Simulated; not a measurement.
2 distorted cells of AlRu3, built from the Cu3Au structure. All-electron LAPW; functional PBE; scalar-relativistic, point nucleus. 2×2×2 (shift 0.5, 0.5, 0.5 mesh steps) k-points (coarse, not zone-converged), Fermi–Dirac occupations at kT = 0.15 eV. For a metal, stress, forces and moments on so few k-points can be far from the converged ones. The run is spin-unpolarised. The cell's electron count is odd, so a run with spin could end lower.

Rank the cells by free energy an atom on this mesh, lowest first.
A.
11.53 Å³ an atom
```
CELL_PARAMETERS angstrom
3.61464 0.00701 -0.00617
0.00701 3.62741 -0.18059
-0.00617 -0.18059 3.52644
ATOMIC_POSITIONS crystal
Al 0.12496 0.58177 0.17090
Ru 0.12078 0.09244 0.63451
Ru 0.61226 0.57137 0.67636
Ru 0.59763 0.07387 0.14936
```
B.
14.06 Å³ an atom
```
CELL_PARAMETERS angstrom
3.98130 -0.06045 0.04807
-0.06045 3.82150 0.02384
0.04807 0.02384 3.69852
ATOMIC_POSITIONS crystal
Al 0.97477 0.27503 0.94247
Ru 0.91742 0.73585 0.57187
Ru 0.44490 0.24332 0.47705
Ru 0.42095 0.68966 0.00385
```

B (lowest), A (+0.32 eV an atom).

From the lowest up, pressure and r.m.s. force: 11.0 GPa, 2.99 eV/Å; 78.4 GPa, 1.39 eV/Å.
